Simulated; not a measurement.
# NiTe2: a single-point run

Wanted: a converged single-point run for NiTe2, and a check of what comes out. The structure is shown as the input types it. The cell is built on a prototype (fluorite) and needn't be the phase found in nature.

Method: density functional or hybrid calculation with the settings of its input, plane waves.

6 further runs of the same task are left out: 1 for a known fault of the program, 5 that didn't finish.

### 1 The starting structure

The structure is cubic, space group Fm-3m (No. 225). Conventional cell: a = 6.545 Å, b = 6.545 Å, c = 6.545 Å, α = 90.00°, β = 90.00°, γ = 90.00°. Ni (site symmetry m-3m) has 8 Te at 2.83 Å as nearest neighbours. Te (site symmetry -43m) is surrounded by 4 Ni at 2.83 Å.

Coordinates:

```xyz
3
Lattice="0.0000 3.2727 3.2727 3.2727 0.0000 3.2727 3.2727 3.2727 0.0000" Properties=species:S:1:pos:R:3 pbc="T T T"
Ni    0.0000    0.0000    0.0000
Te    1.6364    1.6364    1.6364
Te    4.9091    4.9091    4.9091
```

### 2 The calculation

File input.yaml:

```yaml
crystal:
  lattice:
    - [0.0, 3.2727162563, 3.2727162563]
    - [3.2727162563, 0.0, 3.2727162563]
    - [3.2727162563, 3.2727162563, 0.0]
  atoms:
    - { symbol: Ni, position: [0.0, 0.0, 0.0] }
    - { symbol: Te, position: [0.25, 0.25, 0.25] }
    - { symbol: Te, position: [0.75, 0.75, 0.75] }
kpoints:
  mp_grid: { grid: [6, 6, 6] }
hamiltonian:
  xc: r2scan
scf:
  occupations: { method: methfessel_paxton, width: 1.5 }
  n_extra_bands: 4
output:
  forces: true
  stress: true
  eigenvalues: true
```

Run with:

```sh
$ dft run input.yaml --threads 4 --pin off --max-ram 3686MiB --backend cpu --events-out ev --progress --plain --runs-dir out
```

**Question.** How will this run end, and is anything wrong with its input?

The run converged and reported no error. Convergence says nothing about whether the input makes sense.

In the input, scf.occupations.width is 1.5. Occupations are smeared over electronvolts, wider than many features of the bands.

To check: set scf.occupations.width to 0.2.

Of two timed runs behind this (inputs of 3 atoms), the shorter needed 1.8 s of wall time and the longer 2.3 s, on 4 threads (processor not recorded). The program was a development build.
